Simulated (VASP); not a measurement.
A run of VASP 6.6.1:

File INCAR:

```
PREC     = Accurate       # precision mode
ENCUT    = 520            # plane-wave cutoff, eV
EDIFF    = 1E-7           # SCF threshold, eV
ISMEAR   = -1             # smearing method
SIGMA    = 0.05           # smearing width, eV
LREAL    = False          # projectors in reciprocal space
LASPH    = True           # aspherical terms in the spheres
NELM     = 60             # most SCF steps
ALGO     = Normal         # electronic algorithm
ISIF     = 2              # what is computed and relaxed
LWAVE    = False          # write WAVECAR
LCHARG   = False          # write CHGCAR
GGA      = PE             # functional
NBANDS   = 16             # bands
```

The input KPOINTS:

```
Automatic mesh
0
Gamma
  8 8 8
```

Contents of POSCAR:

```
TiSe
1.0
    3.2035900000      0.0000000000      0.0000000000
    0.0000000000      3.2035900000      0.0000000000
    0.0000000000      0.0000000000      3.2035900000
Ti Se
1 1
Direct
    0.0000000000      0.0000000000      0.0000000000
    0.5000000000      0.5000000000      0.5000000000
```

Potentials or basis: VASP PAW PBE potentials, release 64 (Ti_sv, Se).

Command:

```sh
$ cat potpaw_PBE.64/Ti_sv/POTCAR potpaw_PBE.64/Se/POTCAR > POTCAR
$ mpirun -np 1 vasp_std > vasp.out
```

Hardware: 1 thread of AMD EPYC 9R45 96-Core Processor (Zen 5), with other jobs on the host.

Q: How long does it take, and how much memory?

A: Wall time 10 s on 1 thread of AMD EPYC 9R45 96-Core Processor (Zen 5), with other jobs on the host, peak memory 0.12 GiB. Counts: scf iterations 16, k points 35.
